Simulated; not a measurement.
A plane-wave DFT run (scalar-relativistic PAW potentials unless the input names others): input and command.

```yaml
crystal:
  lattice:
    - [5.2484645866, 0.0, 0.0]
    - [0.0, 5.2484645866, 0.0]
    - [0.0, 0.0, 5.2484645866]
  atoms:
    - { symbol: Ca, position: [0.0, 0.0, 0.0] }
    - { symbol: Ca, position: [0.5, 0.5, 0.5] }
    - { symbol: P, position: [0.0, 0.5, 0.25] }
    - { symbol: P, position: [0.0, 0.5, 0.75] }
    - { symbol: P, position: [0.25, 0.0, 0.5] }
    - { symbol: P, position: [0.75, 0.0, 0.5] }
    - { symbol: P, position: [0.5, 0.75, 0.0] }
    - { symbol: P, position: [0.5, 0.25, 0.0] }
basis:
  ecutwfc: 420
kpoints:
  mp_grid: { grid: [8, 8, 8] }
hamiltonian:
  xc: pbe
scf:
  occupations: { method: tetrahedron_uncorrected }
  eigensolver: { kind: davidson }
output:
  forces: true
  eigenvalues: true
  stress: true
```

```bash
dft run input.yaml --threads 1 --pin off --max-ram 2560MiB --backend cpu --events-out ev --progress --plain --runs-dir out
```

Abridged log:
```
Basis set: ecut = 420 eV, 2801 PW (Γ), exchange–correlation on 72×72×72 points (8 copies of the dense FFT grid, shifted against one another)
Bands: 33, of which v1, the nominal top of the filled ones, is band 25 counted from 1 (24 counted from 0)
Symmetry: 48 space group operations
k-points: 35 of 512
SCF iter   1: F=—  HF=-8167.247150 eV  |F-HF|=—  |Δ(HF+E_count)|=         —  Δρ=1.82e-3  dr2=2.85e-3  ethr=1.77e-3  ⟨swp⟩=12.0  Hψ=6188  notcnv=0
SCF iter   2: F=—  HF=-8167.251108 eV  |F-HF|=—  |Δ(HF+E_count)|=   3.96e-3  Δρ=1.12e-3  dr2=1.13e-3  ethr=5.71e-6  ⟨swp⟩=7.0  Hψ=4542  notcnv=0  defer=24
SCF iter   3: F=—  HF=-8167.252035 eV  |F-HF|=—  |Δ(HF+E_count)|=   9.27e-4  Δρ=2.01e-4  dr2=7.05e-5  ethr=1.26e-7  ⟨swp⟩=5.1  Hψ=5893  notcnv=0  defer=9
SCF iter   4: F=—  HF=-8167.251932 eV  |F-HF|=—  |Δ(HF+E_count)|=   1.03e-4  Δρ=8.57e-5  dr2=1.50e-5  ethr=1.26e-7  ⟨swp⟩=3.9  Hψ=2669  notcnv=0  defer=36
SCF iter   5: F=—  HF=-8167.251932 eV  |F-HF|=—  |Δ(HF+E_count)|=   2.33e-7  Δρ=2.14e-5  dr2=7.55e-7  ethr=2.99e-8  ⟨swp⟩=5.1  Hψ=3327  notcnv=0  defer=2
SCF iter   6: F=-8167.251932 eV  HF=-8167.251932 eV  |F-HF|=3.01e-8  |Δ(HF+E_count)|=   9.95e-8  Δρ=3.29e-6  dr2=3.63e-8  ethr=1.51e-9  ⟨swp⟩=5.1  Hψ=3355  notcnv=0  defer=12
SCF 1 converged in 6 iterations: F = -8167.251932 eV  dr2 = 3.63e-8
  Residual-converged pass: ⟨swp⟩=3.9  Hψ=3246  notcnv=0  max |occ|·‖R‖ = 6.4e-6 eV (tolerance 6.7e-6 eV) dr2=2.97e-8  dr2_onsite=1.26e-9  max |Δocc| = 1.8e-9
SCF converged after 6 iterations
Free energy (F): -8167.251932 eV
Harris-Foulkes:  -8167.251932 eV  (|F-HF|=3.01e-8)
Internal energy: -8167.250339 eV  (E = F + TS)
E sigma→0 (E₀):  -8167.251932 eV
Entropy (-TS):   -0.001593 eV (-0.199 meV/atom)
Fermi energy:    8.998083 eV
--- Forces (eV/Å), atoms counted from 1 ---
  atom   1  Ca     0.00000000     0.00000000     0.00000000
  atom   2  Ca     0.00000000     0.00000000     0.00000000
  atom   3  P      0.00000000     0.00000000     0.00000000
  atom   4  P      0.00000000     0.00000000     0.00000000
  atom   5  P      0.00000000     0.00000000     0.00000000
  atom   6  P      0.00000000     0.00000000     0.00000000
  atom   7  P      0.00000000     0.00000000     0.00000000
  atom   8  P      0.00000000     0.00000000     0.00000000
--- Stress (GPa, compression-positive) ---
        0.035787       0.000000       0.000000
        0.000000       0.035787       0.000000
        0.000000       0.000000       0.035787
  P = ⅓ Tr σ = 0.0358 GPa (0.358 kbar)
```

Apart from outputs, empty bands and the relaxation, which only the reference makes, the input differs from a reference run on usual settings in scf.eigensolver.kind: not typed → "davidson"; scf.occupations.width: 0.1 → not typed; scf.occupations.method: "gaussian" → "tetrahedron_uncorrected". The reference, at the same geometry, ended its own course with pressure -0.01 GPa, largest force 0.000 eV/Å, no gap on the mesh. This run converged in 6 SCF iterations with an energy at zero smearing 6.79 meV/atom above the reference's, pressure 0.04 GPa, largest force 0.000 eV/Å, no gap on the mesh.

It took 6.2 s on 1 thread of Intel(R) Xeon(R) 6975P-C (Granite Rapids), on a shared host, peak memory 0.45 GiB.